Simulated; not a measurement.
All numbers below come from an electronic-structure code, DFT PBE, scalar-relativistic, plane waves, PAW. Settings: cutoff 420 eV, Γ-centred meshes spaced at most about 0.3 Å⁻¹, and about 0.25 Å⁻¹ or finer for metals (2π included), Gaussian smearing. No spin polarisation in the final relaxations.

Each of these unrelaxed guesses is relaxed in cell and atoms within its symmetry. A guess keeps its type if space group and coordination stay and the shape of the cell changes little (axis ratios within about 15 %, angles within 6°); the volume may change.

1. Al3BC

```cif
data_structure
_symmetry_space_group_name_H-M 'Amm2'
_symmetry_Int_Tables_number 38
_cell_length_a 5.1462
_cell_length_b 5.2342
_cell_length_c 5.8163
_cell_angle_alpha 90.000
_cell_angle_beta 90.000
_cell_angle_gamma 90.000
_cell_volume 156.67
loop_
_atom_site_label
_atom_site_type_symbol
_atom_site_symmetry_multiplicity
_atom_site_Wyckoff_symbol
_atom_site_fract_x
_atom_site_fract_y
_atom_site_fract_z
_atom_site_occupancy
Al1 Al 4 c 0.73673 0.50000 0.57817 1
Al2 Al 2 b 0.50000 0.50000 0.88655 1
B1 B 2 a 0.00000 0.50000 0.01627 1
C1 C 2 b 0.50000 0.50000 0.42467 1
```

2. TiW2C3

```cif
data_structure
_symmetry_space_group_name_H-M 'P-3m1'
_symmetry_Int_Tables_number 164
_cell_length_a 3.4534
_cell_length_b 3.4534
_cell_length_c 8.4590
_cell_angle_alpha 90.000
_cell_angle_beta 90.000
_cell_angle_gamma 120.000
_cell_volume 87.36
loop_
_atom_site_label
_atom_site_type_symbol
_atom_site_symmetry_multiplicity
_atom_site_Wyckoff_symbol
_atom_site_fract_x
_atom_site_fract_y
_atom_site_fract_z
_atom_site_occupancy
Ti1 Ti 1 a 0.00000 0.00000 0.00000 1
W1 W 2 d 0.33333 0.66667 0.33333 1
C1 C 2 d 0.33333 0.66667 0.83333 1
C2 C 1 b 0.00000 0.00000 0.50000 1
```

Question: Which keep their type?

Answer: Guess 2 keeps its type.

```csv
guess,kept,start group,end group,V start (Å³/atom),V end,"b/a and c/a, end over start",nearest neighbours start,nearest neighbours end
1,no,Amm2,P-6m2,15.7,13.0,-,"Al 1/2, B 8, C 2","Al 3/4, B 6, C 5"
2,yes,P-3m1,P-3m1,14.6,10.4,"1.00, 1.01","C 6, Ti 6, W 6","C 6, Ti 6, W 6"
```

Neighbours count within 15 % of an atom's shortest distance; end groups are read at 0.02 Å (0.05 Å in metals).

Spin–orbit coupling, which can matter for W, is left out. Cells relaxed within their symmetry can be saddle points.

In counts of neighbours, a slash parts the counts of unlike sites.

Of two of the runs behind this (PBE cell relaxation; inputs of 5 to 6 atoms), the shorter took 20 s of wall time and the longer 35 s, on one thread of Arm Neoverse V2 or Intel Xeon 6975P-C (Granite Rapids). Launch command: `dft run input.yaml --threads 1 --pin off --max-ram 2560MiB --backend cpu --events-out ev --progress --plain --runs-dir out`. The hosts were shared, and the program was a development build.
